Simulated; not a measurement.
An input:

```yaml
crystal:
  lattice:
    - [-1.7191058011, 1.7191058011, 1.7191058011]
    - [1.7191058011, -1.7191058011, 1.7191058011]
    - [1.7191058011, 1.7191058011, -1.7191058011]
  atoms:
    - { symbol: Cd, position: [0.0, 0.0, 0.0] }
hamiltonian:
  xc: lda
  pseudopotentials:
    kind: paw
    paw:
      Cd: "pseudopotentials/Cd.paw"
basis:
  ecutwfc: 420
  fft_grid_basis: typed
kpoints:
  mp_grid: { grid: [21, 21, 21], shift: [0, 0, 0] }
magnetization:
  spin_polarized: false
scf:
  occupations: { method: fermi_dirac, width: 0.1 }
output:
  write_density: true
  write_potential: true
  elf: true
  volumetric_format: npy
```

Output

```
Warning: the record states the generating functional pbe (its physics header spells it `PBE`), which answers neither for hamiltonian.xc's functional nor for the lda family's — results may be inconsistent (PPs are generated against a specific XC)
Engine: dft, x86_64-unknown-linux-gnu
Pseudopotentials: kind: paw
Pseudopotential: Cd, paw, valence charge 20, recommended cutoff 420 eV (normal) 
Functional definition: SPW92
  exchange = slater_x
  correlation = pw_c
Crystal: 1 atoms, lattice volume = 20.322 Å³
Basis set: ecut = 420 eV, 381 PW (Γ)
Bands: 14, of which v1, the nominal top of the filled ones, is band 10 counted from 1 (9 counted from 0)
Symmetry: 48 space group operations
Space group: Im-3m (ITA 229), of the structure as read, at distance tolerance 2.7e-5 Å
k-points: 286 of 9261
Non-local potential: Cd, projectors of the file, l = 0: 3, l = 1: 2, l = 2: 2, l = 3: 1
PAW form: soft (Blöchl's): semilocal exchange-correlation on the pseudo side does not see the compensation charge
PAW frozen core: Cd, regenerated for the run's functional, and the local potential with it (the file was generated under x = pbe(κ = 0.804, μ = 0.2195149727645171), c = pbe(β = 0.06672455060314922))
PAW one-centre angular grid: Cd, 590 points (default); XC on 64 Gauss nodes
Initial density: superposition of atomic densities (neutral atoms: chi_scale 0, normalization atom), corrected by the library's trained network
Initial wavefunctions: pseudopotential atomic-orbital guess
Functional: x = slater, c = lda
SCF iter   1: F=—  HF=-8117.810000 eV  |F-HF|=—  |Δ(HF+E_count)|=         —  Δρ=9.91e-3  dr2=1.32e-2  ethr=1.77e-3  ⟨swp⟩=5.1  Hψ=20230  notcnv=0
SCF iter   2: F=—  HF=-8117.805880 eV  |F-HF|=—  |Δ(HF+E_count)|=   4.12e-3  Δρ=3.22e-3  dr2=1.13e-3  ethr=6.62e-5  ⟨swp⟩=2.2  Hψ=8701  notcnv=0  defer=2
SCF iter   3: F=—  HF=-8117.805590 eV  |F-HF|=—  |Δ(HF+E_count)|=   2.90e-4  Δρ=1.05e-3  dr2=6.06e-5  ethr=5.67e-6  ⟨swp⟩=2.0  Hψ=5348  notcnv=0  defer=2
SCF iter   4: F=—  HF=-8117.805592 eV  |F-HF|=—  |Δ(HF+E_count)|=   2.03e-6  Δρ=9.66e-5  dr2=1.67e-6  ethr=3.03e-7  ⟨swp⟩=2.1  Hψ=6645  notcnv=0  defer=2
iter 5 did not close the SCF: its close was put off for the readings that it lacked (scf_convergence_deferred on its scf_iter line)
SCF iter   5: F=-8117.805592 eV  HF=-8117.805592 eV  |F-HF|=2.79e-9  |Δ(HF+E_count)|=   9.61e-9  Δρ=2.57e-5  dr2=8.64e-8  ethr=8.35e-9  ⟨swp⟩=2.3  Hψ=5684  notcnv=0  defer=2
SCF iter   6: F=-8117.805592 eV  HF=-8117.805592 eV  |F-HF|=2.35e-10  |Δ(HF+E_count)|=   6.35e-9  Δρ=3.02e-6  dr2=8.38e-10  ethr=4.32e-10  ⟨swp⟩=1.0  Hψ=9178  notcnv=0
SCF 1 converged in 6 iterations: F = -8117.805592 eV  dr2 = 8.38e-10
SCF converged after 6 iterations
Free energy (F): -8117.805592 eV
Harris-Foulkes:  -8117.805592 eV  (|F-HF|=2.35e-10)
Internal energy: -8117.792885 eV  (E = F + TS)
E sigma→0 (E₀):  -8117.799238 eV
Entropy (-TS):   -0.012708 eV (-12.708 meV/atom)
Fermi energy:    15.537442 eV
--- Per-component energies (eV) ---
  E_band       = -378.318345
  E_kinetic    = 505.895259
  E_local      = -2824.487099  (includes V_loc(G=0)·N_el)
  E_nonlocal   = 39.425151
  E_hartree    = 1331.386443
  E_xc         = -176.342989
  E_vxc        = -222.463473  (∫ρ·V_xc dr)
  E_paw        = -3946.126378  (= ΣΔE_a)
  E_vpaw       = -539.461470  (= ΣTr[D̂ρ^β])
  E_aug_tail   = 0.000011  (compensation charges beyond the density's cutoff)
  E_ewald      = -3048.309851
  E_core_change = 0.766569  (= ΣΔE_core)
  E_smearing   = -0.012708  (= −TS)
  E_closure    = 0.000000  (closes the sum)
  Σ components = -8117.805592   (vs F -8117.805592, Δ=0.00e0)
--- Band table (eV; the first three rows and the last of 286) ---
  k-point 0: bands = ["-87.4185", "-48.5219", "-48.5219", "-48.5219", "6.0548", "6.0676", "6.0676", "6.0676", "6.8334", "6.8334", "30.5568", "30.5568", "30.5568", "32.6863"]
  k-point 1: bands = ["-87.4184", "-48.5231", "-48.5224", "-48.5219", "6.0586", "6.0622", "6.0929", "6.1285", "6.8239", "6.8338", "30.1782", "30.4900", "30.5328", "32.0609"]
  k-point 2: bands = ["-87.4182", "-48.5264", "-48.5237", "-48.5219", "6.0325", "6.0482", "6.1673", "6.3427", "6.8017", "6.8350", "28.8962", "30.1175", "30.4675", "31.3129"]
  k-point 285: bands = ["-87.4103", "-48.5626", "-48.5625", "-48.5625", "5.4693", "5.4742", "7.2134", "7.2134", "7.2199", "18.5368", "18.9439", "18.9439", "22.0728", "24.0718"]
```

Time and hardware: the run behind this took 2.4 s (wall time) on 2 threads of AMD EPYC 7R13 (Zen 3). The host was shared, and the program was a development build.
